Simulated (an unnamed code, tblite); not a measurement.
## A script for K2Te (GFN1-xTB)

These are simulated results from tblite 0.8.0, not measurements. The cell was built from a prototype and was relaxed with r2SCAN in plane waves (unnamed code). Not every such cell is a known phase. All runs are without spin polarisation.

It is cubic, Fm-3m (No. 225); a = 8.182 Å in the conventional setting, 45.64 Å³ an atom. Around Te lie 8 K at 3.54 Å; around K lie 4 Te at 3.54 Å.

tblite solves periodic systems at the zone centre alone, so the script builds a cluster of 1×1×1 conventional cells (12 atoms), which folds in a coarse mesh of k points.

Input script:

```python
import json
from ase import Atoms
from ase.build import make_supercell
from ase.units import Bohr, GPa, Hartree
from tblite.interface import Calculator

atoms = Atoms(['Te', 'K', 'K'],
              cell=[[0.0, 4.09087343, 4.09087343], [4.09087343, 0.0, 4.09087343], [4.09087343, 4.09087343, 0.0]],
              scaled_positions=[[0.0, 0.0, 0.0], [0.25, 0.25, 0.25], [0.75, 0.75, 0.75]],
              pbc=True)
cluster = make_supercell(atoms, [[-1, 1, 1], [1, -1, 1], [1, 1, -1]])
calc = Calculator('GFN1-xTB', cluster.numbers, cluster.positions / Bohr, lattice=cluster.cell[:] / Bohr, periodic=cluster.pbc)
calc.set('temperature', 0.02 / Hartree)
calc.set('max-iter', 150)
res = calc.singlepoint()
levels = res.get('orbital-energies') * Hartree
nv = round(res.get('orbital-occupations').sum() / 2)
cells = len(cluster) // len(atoms)
out = {'energy_per_cell': res.get('energy') * Hartree / cells, 'homo': levels[nv - 1], 'lumo': levels[nv],
       'stress': (-res.get('virial') * Hartree / cluster.get_volume() / GPa).tolist(), 'charges': res.get('charges')[:len(atoms)].tolist(), 'electrons': 2 * nv / cells}
json.dump(out, open('results.json', 'w'))
for key, value in out.items():
    print(key, value)
```

Command: `python run.py`.

The log:

```
------------------------------------------------------------
  cycle        total energy    energy error   density error
------------------------------------------------------------
      1     -18.32486951183  -1.8280645E+01   6.7120960E-01
      2     -17.79656184655   5.2830767E-01   1.9075056E-01
      3     -14.89607578304   2.9004861E+00   5.6659612E-01
      4     -17.61614263327  -2.7200669E+00   3.0816127E-01
      5     -18.34443430738  -7.2829167E-01   8.0997344E-02
      6     -18.35563991039  -1.1205603E-02   3.9760627E-02
      7     -18.36327425262  -7.6343422E-03   3.1201645E-03
      8     -18.35864095181   4.6333008E-03   3.1629054E-02
      9     -18.36238418282  -3.7432310E-03   1.8286772E-02
     10     -18.36316021522  -7.7603240E-04   6.6228374E-03
     11     -18.36330701661  -1.4680138E-04   6.4513196E-04
     12     -18.36330448654   2.5300627E-06   6.9228363E-04
     13     -18.36330679169  -2.3051440E-06   1.7972711E-04
     14     -18.36330702147  -2.2978103E-07   4.6401472E-05
     15     -18.36330703302  -1.1552636E-08   1.2447627E-05
------------------------------------------------------------

energy_per_cell -124.92275908987293
homo 4.09913555572813
lumo 4.099135555728778
stress [[1.3741008769401408, 0.00019619935579308516, 0.0001961993561612012], [0.00019619935579302347, 1.374100876938343, 0.00019619935578435305], [0.0001961993561612042, 0.00019619935578434836, 1.3741008769392926]]
charges [-0.7561263151650823, 0.3780327304843547, 0.37740034480407925]
electrons 8.0
```

The cycle table is in hartree for the whole cluster, and the lines after it are in eV (the energy for one cell). The printed stress is in GPa and positive in compression, and the pressure is its mean diagonal.

GFN1-xTB gives no gap at the points read. On the same cell, plane-wave PBE (unnamed code, 6×6×6 k points and the special points) gives a gap of 2.18 eV and r2SCAN a gap of 2.59 eV; on shared hosts these took about 2.7 and 7 core-seconds on the 3-atom cell. Spin-orbit coupling, left out in all these runs, can cut or reorder the gap by tenths of an eV, up to about 1 eV with Pb or Bi. This method closes a gap that PBE finds, a failure in kind.

The same script was run on cells scaled at fixed shape and fractional coordinates:

| volume (Å³/atom) | energy (meV/atom) | pressure (GPa, positive in compression) | gap (eV) |
| --- | --- | --- | --- |
| 40.16 | 68.0 | 2.60 | 0.06 |
| 42.90 | 28.8 | 2.00 | 0.01 |
| 45.64 | 0.0 | 1.37 | 0.00 |
| 48.38 | -16.6 | 0.52 | 0.00 |
| 51.12 | -18.3 | -0.33 | 0.00 |

A Birch-Murnaghan fit puts the minimum at 50.12 Å³/atom, 9.8 % above the given cell, with a bulk modulus of 15.2 GPa at fixed shape.

xTB was fitted mostly to molecules, and a small cluster samples few k points, so gaps, pressures and kinks along a curve can be far from a solid's.

Spin-orbit coupling is left out, which matters wherever the heavy atoms make up the band edges.
